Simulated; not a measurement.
**Formation energy of GdSi in the CrB-type structure**

The computed numbers are results of PBE, scalar-relativistic (collinear spin) in a plane-wave PAW code at 420 eV, 10×10×8 k-mesh, Gaussian smearing of 0.05 eV. The datasets are the program's generated set soft_2.

This is a trial structure; measured cells of the compound in the Crystallography Open Database are in space group Pnma.

It takes space group Cmcm (No. 63, orthorhombic). Conventional cell: a = 4.295 Å, b = 10.727 Å, c = 3.876 Å, α = 90.00°, β = 90.00°, γ = 90.00°. Around Gd (site symmetry m2m) lie 7 Si at 2.99 to 3.15 Å. Si (site symmetry m2m) is surrounded by 2 Si at 2.49 Å. (Shells end 15 % past the nearest neighbour.)

The elements were computed in their standard states with the same datasets, cutoff and functional. The compound's run is ferromagnetic, with site spin moments Gd 7.07 μB. Total energies depend on the potentials used, so only differences within one code and one set of settings carry meaning.

Energy of the relaxed cell (4 atoms, smearing extrapolated to zero): -19939.307 eV. Elements, in eV/atom: Gd -9332.227, Si -635.810.

Q: What is the formation energy?

A: [-19939.307 − (2 × -9332.227 + 2 × -635.810)] / 4 = -0.81 eV/atom, or -78 kJ per mole of atoms.

The value is for 0 K, without zero-point energy. A negative value shows stability against the elements alone, not against other compounds or structures.

Without a U the 4f levels of Gd lie too near the Fermi level, so their share of the states there, and what hangs on it, is overstated. No spin–orbit coupling, a notable omission for heavy elements. The run wasn't fully tested for a lower electronic state. Site moments are of spin, integrated over atomic spheres. The moments were started parallel, and the real magnetic order may be another.

A run of the calculation behind this (4 atoms in its input, 3 SCF iterations) took 2.3 min of wall time on 2 threads of Arm Neoverse V2, with a peak memory of 2 GiB. Launch command: `dft run input.yaml --threads 2 --pin off --max-ram 2662MiB --backend cpu --events-out ev --progress --plain --runs-dir out`. The host was shared with other jobs. The program was a development build.
